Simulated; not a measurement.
The calculation used DFT PBE, scalar-relativistic, plane waves, PAW. Settings: cutoff 420 eV, Γ-centred meshes spaced at most about 0.3 Å⁻¹, and about 0.25 Å⁻¹ or finer for metals (2π included), Gaussian smearing. No spin polarisation in the final relaxations.

These are static total energies at zero pressure. All come from trial cells, and lower structures may exist.

Question: These unrelaxed guesses for Mo3As are each relaxed within their symmetry. Order them by the energy at which they end, lowest first.
A.

Space group P6_3/mcm (No. 193). a = 5.951 Å, b = 5.951 Å, c = 5.508 Å, α = 90.00°, β = 90.00°, γ = 120.00°
| atom | site | symmetry | x | y | z |
| --- | --- | --- | --- | --- | --- |
| Mo | 6g | m2m | 0.6859 | 0.0000 | 0.7500 |
| As | 2b | -3.m | 0.0000 | 0.0000 | 0.5000 |

B.

Space group Im-3m (No. 229). a = 5.536 Å, b = 5.536 Å, c = 5.536 Å, α = 90.00°, β = 90.00°, γ = 90.00°
```csv
atom,site,symmetry,x,y,z
Mo,6b,4/mm.m,0.5000,0.0000,0.0000
As,2a,m-3m,0.0000,0.0000,0.0000
```

C.

Space group P6_3/mmc (No. 194). a = 6.006 Å, b = 6.006 Å, c = 4.775 Å, α = 90.00°, β = 90.00°, γ = 120.00°
```tsv
atom	site	symmetry	x	y	z
Mo	6h	mm2	0.8334	0.6669	0.2500
As	2c	-6m2	0.3333	0.6667	0.2500
```

Answer: C (ends in P6_3/mmc, Ni3Sn (D0_19) type, 0 meV/atom), A (ends in P6_3/mcm, 0.46 eV/atom), B (ends in Im-3m, 0.82 eV/atom). Even the lowest end lies +0.13 eV/atom against the elements.

Cells relaxed within their symmetry can be saddle points. Some types were kept out of the candidates beforehand, so the set may lack a known form.

Timing: 3 of the runs behind this (PBE cell relaxation; inputs of 4 to 8 atoms) needed 42 s to 4.2 min of wall time each, on one thread of Arm Neoverse V1. Launch command: `dft run input.yaml --threads 1 --pin off --max-ram 2560MiB --backend cpu --events-out ev --progress --plain --runs-dir out`. The hosts were shared, so the times are rough. The program was a development build.
